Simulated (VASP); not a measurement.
# SiC: convergence, band structure

SiC, P6_3mc (no. 186), 4 atoms in the cell. TB-mBJ; PAW potentials Si, C (PBE set). VASP 6.6.1.

Wanted: band energies at the path's corners within 0.02 eV; gap on the path within 0.01 eV.

What the run is for: bands; Route: KPOINTS_OPT.

Band energies at the path's corners: the two highest filled and two next bands alone, counted from the valence top.

POSCAR:
```
SiC
1.0
    3.0760000000      0.0000000000      0.0000000000
   -1.5380000000      2.6638941420      0.0000000000
    0.0000000000      0.0000000000      5.0480000000
Si C
2 2
Direct
    0.6666666667      0.3333333333      0.5000000000
    0.3333333333      0.6666666667      0.0000000000
    0.6666666667      0.3333333333      0.8850000000
    0.3333333333      0.6666666667      0.3850000000
```

The series start from Plane-wave cutoff (eV): 460; k-point mesh: 7 × 7 × 4; k points a path segment: 12; Precision mode (PREC): Accurate; Bands in all (NBANDS): 22; Aspherical gradient terms in the spheres (LASPH): yes. Each series keeps the choices made before it, and each single choice may use up half of a tolerance. Times cover all steps of a run.

## Plane-wave cutoff (eV)

| Plane-wave cutoff (eV) | Band energies at the path's corners, largest deviation (eV) | Gap on the path (eV) | Time (s) |
|---|---|---|---|
| 320 | 0.033 | 3.348 | 31 |
| 400 | 0.007 | 3.339 | 36 |
| 460 | 0.004 | 3.338 | 41 |
| 520 | 0.004 | 3.338 | 51 |
| 640 (reference) | 0.000 | 3.341 | 87 |

Chosen: 400, the loosest value from which every tighter one stays within half of the tolerance.

## k-point mesh

| k-point mesh | Band energies at the path's corners, largest deviation (eV) | Gap on the path (eV) | Time (s) |
|---|---|---|---|
| 3 × 3 × 2 | 0.059 | 3.299 | 26 |
| 4 × 4 × 2 | 0.018 | 3.327 | 27 |
| 4 × 4 × 3 | 0.017 | 3.329 | 28 |
| 5 × 5 × 3 | 0.005 | 3.337 | 28 |
| 7 × 7 × 4 | 0.001 | 3.339 | 36 |
| 8 × 8 × 5 | 0.000 | 3.339 | 44 |
| 10 × 10 × 6 | 0.000 | 3.340 | 70 |
| 13 × 13 × 7 (reference) | 0.000 | 3.340 | 83 |

Chosen: 5 × 5 × 3.

## k points a path segment

| k points a path segment | Band energies at the path's corners, largest deviation (eV) | Gap on the path (eV) | Time (s) |
|---|---|---|---|
| 5 | 0.000 | 3.337 | 22 |
| 8 | 0.000 | 3.337 | 25 |
| 12 | 0.000 | 3.337 | 28 |
| 20 | 0.000 | 3.337 | 34 |
| 32 (reference) | 0.000 | 3.337 | 46 |

Chosen: 5.

## Precision mode (PREC)

| Precision mode (PREC) | Band energies at the path's corners, largest deviation (eV) | Gap on the path (eV) | Time (s) |
|---|---|---|---|
| SingleN | 0.012 | 3.349 | 14 |
| Normal | 0.000 | 3.337 | 17 |
| Accurate (reference) | 0.000 | 3.337 | 22 |

Chosen: Normal.

## Bands in all (NBANDS)

| Bands in all (NBANDS) | Band energies at the path's corners, largest deviation (eV) | Gap on the path (eV) | Time (s) |
|---|---|---|---|
| 10 | 0.018 | 3.337 | 15 |
| 11 | 0.000 | 3.337 | 13 |
| 12 | 0.000 | 3.337 | 13 |
| 14 | 0.000 | 3.337 | 14 |
| 22 | 0.000 | 3.337 | 17 |
| 32 (reference) | 0.000 | 3.337 | 16 |

Chosen: 11.

## Aspherical gradient terms in the spheres (LASPH)

| Aspherical gradient terms in the spheres (LASPH) | Band energies at the path's corners, largest deviation (eV) | Gap on the path (eV) | Time (s) |
|---|---|---|---|
| yes | 0.000 | 3.337 | 13 |
| no | 0.005 | 3.333 | 5.8 |

Chosen: no, the fastest of those that stay within half of the tolerance.

## All choices together

| Input | Band energies at the path's corners, largest deviation (eV) | Gap on the path (eV) |
|---|---|---|
| the program's defaults (naive) | 0.011 | 3.333 |
| chosen settings | 0.012 | 3.333 |
| reference settings throughout | 0.000 | 3.342 |

The tolerance is met.

## The input

INCAR.step1:
```
SYSTEM = SiC
ISMEAR   = 0              ! smearing method
SIGMA    = 0.03           ! smearing width, eV
LWAVE    = .TRUE.         ! write WAVECAR
LCHARG   = .FALSE.        ! write CHGCAR
NBANDS   = 11             ! bands
PREC     = Normal         ! precision mode
LASPH    = .FALSE.        ! aspherical terms in the spheres
LREAL    = .FALSE.        ! projectors in reciprocal space
ALGO     = Normal         ! electronic algorithm
EDIFF    = 1E-5           ! SCF threshold, eV
NELM     = 120            ! most SCF steps
GGA_COMPAT= .FALSE.      
ENCUT    = 400            ! plane-wave cutoff, eV
EFERMI   = MIDGAP       
GGA      = PE             ! functional
```

INCAR.step2, as INCAR.step1 but for:
```
- LWAVE = .TRUE.
- EDIFF = 1E-5
- GGA = PE
+ METAGGA = MBJ
+ LWAVE = .FALSE.
+ EDIFF = 1E-6
+ LMIXTAU = .TRUE.
+ ISTART = 1
```

KPOINTS:
```
Automatic mesh
0
Gamma
  5 5 3
  0 0 0
```

KPOINTS_OPT:
```
path GMKGALHA,LM,KH
5
line-mode
reciprocal
 0.0000000000  0.0000000000  0.0000000000  G
 0.5000000000  0.0000000000  0.0000000000  M

 0.5000000000  0.0000000000  0.0000000000  M
 0.3333333333  0.3333333333  0.0000000000  K

 0.3333333333  0.3333333333  0.0000000000  K
 0.0000000000  0.0000000000  0.0000000000  G

 0.0000000000  0.0000000000  0.0000000000  G
 0.0000000000  0.0000000000  0.5000000000  A

 0.0000000000  0.0000000000  0.5000000000  A
 0.5000000000  0.0000000000  0.5000000000  L

 0.5000000000  0.0000000000  0.5000000000  L
 0.3333333333  0.3333333333  0.5000000000  H

 0.3333333333  0.3333333333  0.5000000000  H
 0.0000000000  0.0000000000  0.5000000000  A

 0.5000000000  0.0000000000  0.5000000000  L
 0.5000000000  0.0000000000  0.0000000000  M

 0.3333333333  0.3333333333  0.0000000000  K
 0.3333333333  0.3333333333  0.5000000000  H
```

Commands (each step's output is kept before the next begins):
```
cat potpaw_PBE.64/Si/POTCAR potpaw_PBE.64/C/POTCAR > POTCAR
cp INCAR.step1 INCAR
mpirun -np 1 vasp_std > vasp.out
cp INCAR.step2 INCAR
mpirun -np 1 vasp_std > vasp.out
```

The naive input happens to agree within the tolerance here, in 10 s.

Limits: 5 points a segment give these numbers, but are too few to draw the bands.

The chosen input took VASP 6.6.1 5.8 s on 1 core (Intel Xeon 6975P-C (Granite Rapids)), a shared host.

## An input that fails: too few bands

VASP's message: The number of bands is not sufficient to hold all electrons. I am sorry, but this calculation does not make sense. If you want to calculate only selected states, you need to set either EFERMI or EREF. EREF specifies around which energy states are supposed to be calculated. I found NBANDS = 7, NELECT = ….

Changes against the starting input:
```
- NBANDS = 22
- NELM = 120
+ NBANDS = 7
+ NELM = 80
```
